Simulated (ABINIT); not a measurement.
The system is TiO.

```xyz
2
Lattice="3.0094 0.0000 0.0000 0.0000 3.0094 0.0000 0.0000 0.0000 3.6804" Properties=species:S:1:pos:R:3 pbc="T T T"
Ti    0.0000    0.0000    0.0000
O     0.0000    0.0000    1.8402
```

The cell was built by a generator and needn't be a form met in nature.

Base run:

| Property | Result |
| --- | --- |
| Program | ABINIT 10.8.3 (patched build) |
| Functional | AM05 |
| Potentials or basis | JTH PAW PBE v2.0 |
| Cutoff | 762 eV |
| k mesh | 9 × 9 × 7 |
| Occupations | fermi-dirac, width 0.05 eV |
| Spin | no spin polarisation |

Its results: band gap on the k mesh none (metal or under the smearing width); pressure -3.0 GPa.

Problem. The run is repeated on the same cell with these changes: functional from AM05 to PBEsol. What comes out?

Solution. Band gap on the k mesh none (metal or under the smearing width); pressure -3.5 GPa.

Caveats: the PAW data sets were made with another functional, which shifts forces and pressure a little; semilocal functionals often make such compounds metallic where correlation or magnetic order opens a gap, which also shifts bond lengths.

Not every run made on this cell is shown here.

Wall-clock times with 2 atoms in the input: AM05 single point, 62 s; PBEsol single point, 69 s. They ran on one thread of Intel Xeon Platinum 8488C (Sapphire Rapids). Launch command: `abinit run.abi > log 2>&1`. This isn't a like-for-like benchmark. The hosts were shared, so the times are rough.
